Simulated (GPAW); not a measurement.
TiP in GPAW: convergence with k mesh

TiP:

```
Ti P
1.0
     2.15385   -1.92905    0.00000
     2.15385    1.92905    0.00000
    -1.97811    0.00000    4.25611
Ti P
1 1
Direct
  0.00000 0.00000 0.00000
  0.00000 0.00000 0.50000
```

The cell was built by a generator and needn't be a form met in nature.

```yaml
Program: GPAW 26.7.0
Task: convergence study
Functional: r2SCAN
Potentials_or_basis: GPAW PAW data sets (gpaw-data 1.2.1)
Cutoff: 600 eV
Basis: pw
k_mesh: 2 × 2 × 2
Occupations: fermi-dirac, width 0.05 eV
Spin: no spin polarisation
```

These are the settings of the first run; the series varies k mesh, with any setting tied to it.

Hardware: 1 thread of Intel(R) Xeon(R) Platinum 8488C (Sapphire Rapids) (shared host).

| k mesh | energy less the tightest run, at zero smearing (meV/atom) | pressure (GPa) | SCF cycles | CPU time (s) | peak memory (GiB) |
| --- | --- | --- | --- | --- | --- |
| 2 × 2 × 2 | -560.03 | -9.78 | 12 | 10 | 0.24 |
| 3 × 3 × 2 | -248.61 | -5.91 | 12 | 12 | 0.24 |
| 4 × 4 × 3 | -29.39 | -3.15 | 13 | 24 | 0.24 |
| 5 × 5 × 3 | 40.08 | -3.47 | 13 | 33 | 0.25 |
| 6 × 6 × 4 | 27.82 | -3.23 | 13 | 58 | 0.26 |
| 7 × 7 × 5 | 14.71 | -3.36 | 13 | 90 | 0.28 |
| 9 × 9 × 6 | 0.00 | -3.24 | 13 | 170 | 0.32 |

Not settled before the last step: the energy (to 1 meV/atom), the pressure (to 0.1 GPa). Meshes of other sizes hit other points, so gaps and Fermi surfaces needn't settle smoothly. The tightest run that finished is the yardstick and may itself not be fully converged.

Caveat, for the tightest run too: the PAW data sets were made with another functional, which shifts forces and pressure a little.
